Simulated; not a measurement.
Computed with DFT PBE, scalar-relativistic, plane waves, PAW. Cutoff 420 eV, Γ-centred meshes of about 0.25 Å⁻¹ or finer for metals and 0.3 Å⁻¹ for insulators (2π included), Gaussian smearing. No spin polarisation.

Temperature and zero-point effects are left out.

Compare these two cells of Sn4Ge3Te, each relaxed at this level.

A.

```
Sn Ge Te
1.0
     4.20725    0.00000    0.00000
     0.00000    4.20725    0.00000
     0.00000    0.00000   11.94337
Sn Ge Te
4 3 1
Direct
  0.50000 0.50000 0.00000
  0.00000 0.00000 0.73534
  0.00000 0.00000 0.26466
  0.50000 0.50000 0.50000
  0.50000 0.50000 0.75143
  0.50000 0.50000 0.24857
  0.00000 0.00000 0.50000
  0.00000 0.00000 0.00000
```

B.

```
Sn Ge Te
1.0
     4.25055   -5.93090    0.00000
     4.25055    5.93090    0.00000
     0.00000    0.00000    4.14545
Sn Ge Te
4 3 1
Direct
  0.24053 0.75947 0.00000
  0.77196 0.77196 0.50000
  0.22804 0.22804 0.50000
  0.75947 0.24053 0.00000
  0.00000 0.50000 0.50000
  0.50000 0.00000 0.50000
  0.00000 0.00000 0.00000
  0.50000 0.50000 0.00000
```

**Question.** Which placement of the atoms is lower in energy, and by how much?

**Answer.** B is lower, by 15 meV/atom. The two share one framework of sites and differ in which element sits where. A has space group P4/mmm (No. 123), 26.4 Å³/atom and no gap on its mesh; B has space group Cmmm (No. 65), 26.1 Å³/atom and no gap. Counting Ge or Te atoms around Sn (for each partner element, those within 1.25 times its shortest distance or 1.15 times the sum of covalent radii, where it is the nearest in units of that sum or under 1.3), A and B both have Sn 6. Even the lower one lies +0.09 eV/atom against the reference forms of the elements (uncorrected), so neither is stable at this level. Both come from trial cells of a structure search.

For metals, differences of a few meV/atom aren't resolved. Spin–orbit coupling, which can matter for Te, is left out. With atoms moved at random, A and B came back.

Wall times, where recorded: PBE cell relaxation (2 runs, 8 atoms), 2.5 to 4.5 min each on one thread; PBE phonon run, 18 min on 3 threads. They ran on Intel Xeon 6975P-C (Granite Rapids). Launch command of the longest: `dft run input.yaml --threads 3 --pin off --max-ram 7680MiB --backend cpu --events-out ev --progress --plain --runs-dir out`. This isn't a like-for-like benchmark. The hosts were shared, so the times are rough. The program was a development build.
